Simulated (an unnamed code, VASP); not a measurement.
Two plane-wave programs on MoS2

File INCAR:

```
SYSTEM = MoS2
PREC = Accurate
ENCUT = 520
EDIFF = 1E-6
ISMEAR = 0
SIGMA = 0.04
LREAL = .FALSE.
LASPH = .TRUE.
NELM = 100
ALGO = Normal
ISIF = 2
LWAVE = .FALSE.
LCHARG = .FALSE.
LDIPOL = .TRUE.
IDIPOL = 3
DIPOL = 0.5 0.5 0.366
GGA = PS
IVDW = 12
NBANDS = 20
```

KPOINTS

```
Automatic mesh
0
G
  12 12 1
  0 0 0
```

Contents of POSCAR:

```
MoS2
1.0
    3.1461890182      0.0000000000      0.0000000000
   -1.5730945091      2.7246796149      0.0000000000
    0.0000000000      0.0000000000     24.5200000000
S Mo
2 1
Direct
    0.6666666667      0.3333333333      0.3024802967
    0.6666666667      0.3333333333      0.4290824792
    0.3333333333      0.6666666667      0.3658371136
```

Input for the unnamed code:

```yaml
crystal:
  lattice:
    - [3.1461890182, 0.0, 0.0]
    - [-1.5730945091, 2.7246796149, 0.0]
    - [0.0, 0.0, 24.52]
  atoms:
    - { symbol: S, position: [0.6666666667, 0.3333333333, 0.3024802967] }
    - { symbol: Mo, position: [0.3333333333, 0.6666666667, 0.3658371136] }
    - { symbol: S, position: [0.6666666667, 0.3333333333, 0.4290824792] }
basis:
  ecutwfc: 420
kpoints:
  mp_grid: { grid: [12, 12, 1] }
hamiltonian:
  xc: pbesol
  dispersion: d3bj
scf:
  occupations: { method: gaussian, width: 0.04 }
  n_extra_bands: 7
  max_iter: 160
output:
  forces: true
  eigenvalues: true
  write_density: true
  write_potential: true
  elf: true
  volumetric_format: npy
efield:
  axis: 3
  dipole_correction: true
```

Alike in both runs: task single point; functional PBEsol; dispersion D3(BJ); k mesh 12 × 12 × 1; occupations gaussian, width 0.04 eV; no spin polarisation.

|  | VASP | unnamed code |
| --- | --- | --- |
| version | VASP 6.6.1 | unnamed code |
| potentials or method | VASP PAW PBE potentials, release 64 (S, Mo_sv) | scalar-relativistic, plane waves, PAW |
| plane-wave cutoff (eV) | 520 | 420 |
| valence electrons in the cell | 26 | 26 |

The unnamed code gave:

- gap on the k mesh at the Fermi level (eV): 1.78
- least direct gap on the mesh (eV): 1.78
- rms of the force components (eV/Å): 0.023

What did VASP give for the same quantities?

gap on the k mesh at the Fermi level (eV): 1.78; least direct gap on the mesh (eV): 1.78; rms of the force components (eV/Å): 0.024.

The unnamed code warned: «xc_potential_rough_in_thin_density».

Caveats: the PAW data sets were made with another functional, which shifts forces and pressure a little (VASP). Expect the measured gap to be larger: semilocal functionals such as PBEsol lack the derivative discontinuity.

Cost of the runs:

|  | unnamed code | VASP |
| --- | --- | --- |
| wall time | 4.5 s | not given |
| run on | 2 threads | 1 core |
| processor | Intel Xeon Platinum 8488C (Sapphire Rapids) | Intel Xeon 6975P-C (Granite Rapids) |
| launch command | `dft run input.yaml --threads 2 --pin off --max-ram 5120MiB --backend cpu --events-out ev --progress --plain --runs-dir out` | `mpirun -np 1 vasp_std > vasp.out` |

Each run was timed once on a shared host, so it is rough. A run may also have computed things that aren't shown. The unnamed code was a development build. These times show the scale of the cost.
